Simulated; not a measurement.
# Bi started on a Sn site next to a Te vacancy in rocksalt SnTe, 63 atoms, charge −1

All numbers come from an electronic-structure code (PAW, plane waves, no spin–orbit coupling) at the single k point (¼, ¼, ¼) without its symmetry partners. The atoms were relaxed with PBEsol in a fixed cell; other functionals are single points on those atoms unless said otherwise. The valence top and gap of the host come from the perfect supercell at Γ, which can miss a band edge that doesn't fold there, PBEsol gap 0.17 eV, r²SCAN gap 0.02 eV. The charge correction uses an assumed dielectric constant of 400.

Cell: a = 12.569 Å, b = 12.569 Å, c = 12.569 Å, α = 90.00°, β = 90.00°, γ = 90.00°.

Nearest atoms after relaxation, from the placed atom (for vacancies from the middle of the vacant sites): Sn at 3.05 Å, Sn at 3.05 Å, Sn at 3.23 Å, Sn at 3.23 Å, Sn at 3.25 Å.

Chemical potentials μ are those of reference phases of the elements at zero temperature by the same functional (the usual solids, diamond for C, grey Sn, and the molecules H2, N2, O2, F2, Cl2, Br2 and S8).

```csv
functional,E(defect) − E(host) − Σ nμ + q·E_VBM (eV),monopole (eV),alignment (eV),formation energy at E_F = VBM (eV),moment (μB),"wall time, shared host"
PBEsol,0.91,0.00,0.19,1.10,0 (no spin),16 s on NVIDIA GB200 (relaxation)
```

Estimate the formation energy and moment that r²SCAN gives on these atoms.

0.36 eV at E_F = VBM (0.17 eV before the monopole term 0.00 eV and the alignment 0.19 eV), moment 0 (no spin).

How does the monopole term follow by hand for this cubic cell?

q²·α·e²/(4πε₀)/(2εL) with the Madelung constant α = 2.837 and e²/4πε₀ = 14.40 eV·Å: 1 × 2.837 × 14.40 / (2 × 400 × 12.569) = 0.00 eV.

r²SCAN one-electron levels near the gap (the ten most localised at most), from the host's valence top, not corrected for the charge's images:

```tsv
level (eV)	spin	filling	atoms sharing it	element of the atom with most weight
-0.24	both	0.00	29.8	spread
```

The charge may sit partly in a band of the host, at the cell's one k point and not at the band edge; then the formation energy is too high and the charge correction doesn't apply as it stands.

The runs had no spin polarisation though PBEsol leaves holes or close levels at the Fermi level; a state of higher spin may be lower.

All elements are taken at their own reference at once; growth conditions shift these energies, within the limits that competing phases set.

One k point and a cell of this size can leave errors of several tenths of an eV in such numbers.
